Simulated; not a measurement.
**Calculated with an electronic-structure code: NiHO₂, settings compared**

The command:

```bash
dft run input.yaml --threads 1 --pin off --max-ram 2560MiB --backend cpu --events-out ev --progress --plain --runs-dir out
```

input.yaml:

```yaml
crystal:
  lattice:
    - [1.46849405, 2.54350956, 0.0]
    - [-1.46849305, 0.84784018, 4.42105588]
    - [2.9369871, -1.69566938, 4.42105588]
  atoms:
    - { symbol: Ni, position: [0.0, 0.0, 0.0], spin: 1.0 }
    - { symbol: Ni, position: [0.5, 0.5, 0.5], spin: 1.0 }
    - { symbol: O, position: [0.0, 0.2, 0.6] }
    - { symbol: O, position: [0.5, 0.7, 0.1] }
    - { symbol: O, position: [0.0, 0.8182, 0.4091] }
    - { symbol: O, position: [0.5, 0.3182, 0.9091] }
    - { symbol: H, position: [0.0, 0.9736, 0.4868] }
    - { symbol: H, position: [0.5, 0.4736, 0.9868] }
kpoints:
  mp_grid: { grid: [6, 5, 4], shift: [0, 0, 0] }
magnetization:
  spin_polarized: true
scf:
  occupations: { method: fermi_dirac }
hamiltonian:
  pseudopotentials: { kind: paw }
  xc: r2scan
basis:
  ecutwfc: 500
output:
  forces: true
  stress: true
  eigenvalues: true
relax:
  max_steps: 40
  cell: {}
```

Origin of the cell: a known structure type with other elements, at an estimated volume, so it need not be a known compound.

The smearing width isn't typed, so it takes its default of 0.1 eV.

Output of this run (shortened):

```
Warning: crystal.lattice misses the space group found at crystal.symmetry.tolerance 1.0e-5 in a digit that the deck types, which is why this is a warning: making the lattice exact moves one o […]
Pseudopotentials: kind: paw
Pseudopotential: Ni, paw, valence charge 18, recommended cutoff 500 eV (meta_gga), Ni.paw
Pseudopotential: O, paw, valence charge 6, recommended cutoff 500 eV (meta_gga), O.paw
Pseudopotential: H, paw, valence charge 1, recommended cutoff 500 eV (meta_gga), H.paw
Functional definition: r2SCAN
  exchange = r2scan_x(k0 = k0, k1 = k1, a1 = a1)
  correlation = r2scan_c
Crystal: 8 atoms, lattice volume = 66.053 Å³
Basis set: ecut = 500 eV, 1697 PW (Γ), exchange–correlation on 96×144×180 points (64 copies of the dense FFT grid, shifted against one another)
Bands: 40, of which v1, the nominal top of the filled ones, is band 31 counted from 1 (30 counted from 0)
[… 13 lines left out …]
Initial density: superposition of atomic densities (chi_scale 0.1, normalization cell, long waves kept (reshape's long-wave potential 0.13 eV rms))
Starting moments: Σ|m| = 2 μB on 2 of 8 sites
Functional: x = r2scan, c = r2scan; τ floored in thin density (d = 2e-4 eV/Å³)
SCF iter   1: F=—  HF=-13993.739389 eV  Δρ=1.46e-1  dr2=3.39e1  dr2_τ=4.67e-2  dr2_m=3.04e-1  M=1.734 μB ∫|m|=1.740 μB  defer=38
SCF iter   2: F=—  HF=-13994.085944 eV  Δρ=5.20e-2  dr2=5.12e0  dr2_τ=6.65e-2  dr2_m=1.49e-1  M=1.998 μB ∫|m|=2.061 μB  defer=166  κ⁻¹=1.0e0(r=1)
SCF iter   3: F=—  HF=-13994.431362 eV  Δρ=2.99e-2  dr2=2.61e0  dr2_τ=1.56e-2  dr2_m=2.14e-3  M=2.000 μB ∫|m|=2.103 μB  defer=168  κ⁻¹=2.7e-2(r=2)
SCF iter   4: F=—  HF=-13994.574313 eV  Δρ=1.49e-2  dr2=8.47e-1  dr2_τ=3.01e-3  dr2_m=2.47e-3  M=2.000 μB ∫|m|=2.144 μB  defer=168  κ⁻¹=7.2e-3(r=3)
SCF iter   5: F=—  HF=-13994.537617 eV  Δρ=1.52e-2  dr2=3.45e-1  dr2_τ=3.06e-3  dr2_m=2.55e-3  M=2.000 μB ∫|m|=2.209 μB  defer=167  κ⁻¹=7.6e-4(r=4)
[… 9 lines left out …]
SCF iter  15: F=—  HF=-13994.687639 eV  Δρ=2.93e-5  dr2=6.48e-7  dr2_τ=2.80e-8  dr2_m=4.64e-8  M=2.000 μB ∫|m|=2.296 μB  defer=167  κ⁻¹=7.3e-5(r=8)
SCF iter  16: F=—  HF=-13994.687640 eV  Δρ=2.16e-5  dr2=5.23e-7  dr2_τ=5.76e-9  dr2_m=5.71e-10  M=2.000 μB ∫|m|=2.296 μB  defer=167  κ⁻¹=7.1e-6(r=8)
SCF iter  17: F=—  HF=-13994.687641 eV  Δρ=1.21e-5  dr2=1.73e-7  dr2_τ=1.64e-9  dr2_m=4.16e-9  M=2.000 μB ∫|m|=2.296 μB  defer=167  κ⁻¹=3.5e-6(r=8)
SCF iter  18: F=—  HF=-13994.687642 eV  Δρ=7.18e-6  dr2=6.51e-8  dr2_τ=5.37e-10  dr2_m=2.53e-10  M=2.000 μB ∫|m|=2.296 μB  defer=167  κ⁻¹=2.6e-6(r=8)
SCF iter  19: F=-13994.687642 eV  HF=-13994.687642 eV  Δρ=6.68e-6  dr2=8.01e-8  dr2_τ=3.96e-10  dr2_m=7.76e-11  M=2.000 μB ∫|m|=2.296 μB
relax step   1: F+E_penalty+E_count = -13994.687642 eV  Δ(F+E_penalty+E_count) = +0.000e0 eV  max|allowed force component| = 6.908e-1 eV/Å  Δτ_max = 0.0000 Å  P = +0.059 GPa  Ω = 66.053 Å³  ( […]
relax step   2: F+E_penalty+E_count = -13994.714041 eV  Δ(F+E_penalty+E_count) = -2.640e-2 eV  max|allowed force component| = 3.796e-1 eV/Å  Δτ_max = 0.0142 Å  P = +0.064 GPa  Ω = 65.798 Å³ […]
relax step   3: F+E_penalty+E_count = -13994.722201 eV  Δ(F+E_penalty+E_count) = -8.160e-3 eV  max|allowed force component| = 1.166e-1 eV/Å  Δτ_max = 0.0114 Å  P = +0.004 GPa  Ω = 65.667 Å³ […]
relax step   4: F+E_penalty+E_count = -13994.724090 eV  Δ(F+E_penalty+E_count) = -1.889e-3 eV  max|allowed force component| = 2.608e-1 eV/Å  Δτ_max = 0.0244 Å  P = -0.955 GPa  Ω = 65.466 Å³ […]
relax step   5: F+E_penalty+E_count = -13994.725976 eV  Δ(F+E_penalty+E_count) = -1.886e-3 eV  max|allowed force component| = 9.816e-2 eV/Å  Δτ_max = 0.0116 Å  P = +0.281 GPa  Ω = 64.883 Å³ […]
relax step   6: F+E_penalty+E_count = -13994.727512 eV  Δ(F+E_penalty+E_count) = -1.536e-3 eV  max|allowed force component| = 2.396e-2 eV/Å  Δτ_max = 0.0093 Å  P = +0.075 GPa  Ω = 65.116 Å³ […]
relax step   7: F+E_penalty+E_count = -13994.727676 eV  Δ(F+E_penalty+E_count) = -1.638e-4 eV  max|allowed force component| = 1.878e-2 eV/Å  Δτ_max = 0.0007 Å  P = -0.054 GPa  Ω = 65.167 Å³ […]
relax step   8: F+E_penalty+E_count = -13994.727923 eV  Δ(F+E_penalty+E_count) = -2.472e-4 eV  max|allowed force component| = 2.127e-2 eV/Å  Δτ_max = 0.0038 Å  P = -0.163 GPa  Ω = 65.239 Å³ […]
relax step   9: F+E_penalty+E_count = -13994.728194 eV  Δ(F+E_penalty+E_count) = -2.708e-4 eV  max|allowed force component| = 3.873e-3 eV/Å  Δτ_max = 0.0020 Å  P = -0.028 GPa  Ω = 65.202 Å³ […]
relax step  10: F+E_penalty+E_count = -13994.728238 eV  Δ(F+E_penalty+E_count) = -4.403e-5 eV  max|allowed force component| = 4.987e-3 eV/Å  Δτ_max = 0.0004 Å  P = -0.002 GPa  Ω = 65.193 Å³ […]
relax step  11: F+E_penalty+E_count = -13994.727128 eV  Δ(F+E_penalty+E_count) = +1.109e-3 eV  max|allowed force component| = 5.129e-3 eV/Å  Δτ_max = 0.0000 Å  P = -0.003 GPa  Ω = 65.193 Å³  stress off target by 2.94e-2 GPa […]
SCF 11 converged in 14 iterations: F = -13994.727128 eV  dr2 = 3.36e-11
basis re-selected at this cell: Δ(F+E_penalty+E_count) = +1.109e-3 eV, ΔP = -0.000 GPa vs the last step (what re-selecting the basis moved, of the pressure what is left beyond the Pulay corre […]
an SCF from antiferromagnetic starting moments (-1.00, 1.00, 0.00, 0.00, 0.00, 0.00, 0.00, 0.00 Bohr magnetons, atom by atom) was not made, so that it is not known whether that order lies low […]
SCF converged after 14 iterations
Stability not checked: this state was not tested for a lower state beside it, because the mixer in use, unlike msr1, does not test its closes by its own steps (another_mixer; see scf.mixing.algorithm and scf.lower_state_search)
Magnetization: 2.0000 μB (32.0000 up, 30.0000 down)
Absolute magnetization: 2.2707 μB (∫|ρ↑−ρ↓|, with the PAW one-centre terms)
Spin contamination: 0.1429 ħ² per cell (⟨S²⟩ above its minimum at these occupations)
Per-site moments (μB) at R_I (Å): [(0.955734, 0.783363), (0.955734, 0.783363), (-0.016078, 0.594590), (-0.016078, 0.594590), (0.023435, 0.432524), (0.023435, 0.432524), (0.003191, 0.432524), (0.003191, 0.432524)]
Free energy (F): -13994.727128 eV
Harris-Foulkes:  -13994.727128 eV  (|F-HF|=1.64e-11)
Internal energy: -13994.632859 eV  (E = F + TS)
E sigma→0 (E₀):  -13994.679994 eV
Entropy (-TS):   -0.094269 eV (-11.784 meV/atom)
Fermi energy:    8.505994 eV
--- Per-component energies (eV) ---
  E_band       = -1018.840896
  E_kinetic    = 1280.912763
  E_local      = -11352.374288  (includes V_loc(G=0)·N_el)
  E_nonlocal   = 1468.600931
  E_hartree    = 4730.514868
  E_xc         = -465.743408
  E_vxc        = -676.408060  (∫ρ·V_xc dr)
  E_paw        = -3917.884767  (= ΣΔE_a)
  E_vpaw       = -1245.539557  (= ΣTr[D̂ρ^β])
  E_aug_tail   = 0.004215  (compensation charges beyond the density's cutoff)
  E_vtau       = 44.933973  (kinetic-family band-sum trace: ∫τ·v_τ [+ j·A + Jᵃ·Aᵃ] dr)
  E_ewald      = -5737.935273
  E_core_change = -0.727901  (= ΣΔE_core)
  E_smearing   = -0.094269  (= −TS)
  Σ components = -13994.727128   (vs F -13994.727128, Δ=0.00e0)
--- Forces (eV/Å), atoms counted from 1 ---
  atom   1  Ni    -0.000619     0.000357     0.000066
  atom   2  Ni    -0.000619     0.000357     0.000066
  atom   3  O     -0.002449     0.001414     0.000578
  atom   4  O     -0.002449     0.001414     0.000578
  atom   5  O      0.005129    -0.002961    -0.001503
  atom   6  O      0.005129    -0.002961    -0.001503
  atom   7  H     -0.002062     0.001191     0.000862
  atom   8  H     -0.002062     0.001191     0.000862
  max |Σ_I F_I| component: 6.31e-6 eV/Å
--- Stress (GPa, compression-positive) ---
        0.002452      -0.003277      -0.022522
       -0.003277      -0.001332       0.013003
       -0.022559       0.013024      -0.009295
  P = ⅓ Tr σ = -0.0027 GPa (-0.027 kbar)
--- Relaxed structure (10 steps of the walk, 10 accepted, 1 SCFs on fresh bases) ---
  F+E_penalty+E_count = -13994.727128 eV   max|allowed force component| = 5.129e-3 eV/Å   (the final SCF, on the basis selected at the relaxed cell)
  cell:  # Å, volume = 65.1932 Å³
    - [1.472049, 2.549663, -1.110e-6]
    - [-1.478016, 0.853335, 4.437829]
    - [2.857736, -1.649913, 4.394296]
  atoms:
    - { symbol: Ni, position: [2.196e-19, 0.002152, 0.001676] }
    - { symbol: Ni, position: [0.5, 0.502152, 0.501676] }
    - { symbol: O, position: [-1.208e-17, 0.192820, 0.598075] }
    - { symbol: O, position: [0.500000, 0.692820, 0.098075] }
    - { symbol: O, position: [-4.571e-18, 0.819140, 0.408834] }
    - { symbol: O, position: [0.5, 0.319140, 0.908834] }
    - { symbol: H, position: [3.447e-19, 0.977688, 0.487315] }
    - { symbol: H, position: [0.500000, 0.477688, 0.987315] }
```

The same input was run again with these changes:

1. `scf.lower_state_search` default → "off"; `relax.f_tol` default → 0.001; `relax.max_displacement` default → 0.1; `scf.initial_density.chi_scale` default → 0.1
2. `kpoints.mp_grid.shift` [0, 0, 0] → [0.5, 0.5, 0.5]

```json
{"run": "base", "end": "converged", "SCF iterations": "112", "volume (Å³/atom)": "8.15", "max force component (eV/Å)": "0.005", "gap on mesh (eV)": "none", "moment (μB)": "2.00", "ΔE(σ→0) (meV/atom)": "0"}
{"run": "1", "end": "converged", "SCF iterations": "115", "volume (Å³/atom)": "8.15", "max force component (eV/Å)": "0.001", "gap on mesh (eV)": "none", "moment (μB)": "2.00", "ΔE(σ→0) (meV/atom)": "-0.02"}
{"run": "2", "end": "converged", "SCF iterations": "215", "volume (Å³/atom)": "8.14", "max force component (eV/Å)": "0.001", "gap on mesh (eV)": "none", "moment (μB)": "2.00", "ΔE(σ→0) (meV/atom)": "-6.58"}
```

Energies are compared only where functional, datasets, charge and starting cell are the same.

Caveats of the base run: one start, so the magnetic state may not be the lowest; the k mesh is coarse if the cell is a metal; the relaxation held the start's symmetry, so the end may be a saddle point.

The base run took 5.8 min on 1 thread of Intel(R) Xeon(R) 6975P-C (Granite Rapids) (shared host), peak memory 0.68 GiB, from the program's own first density.
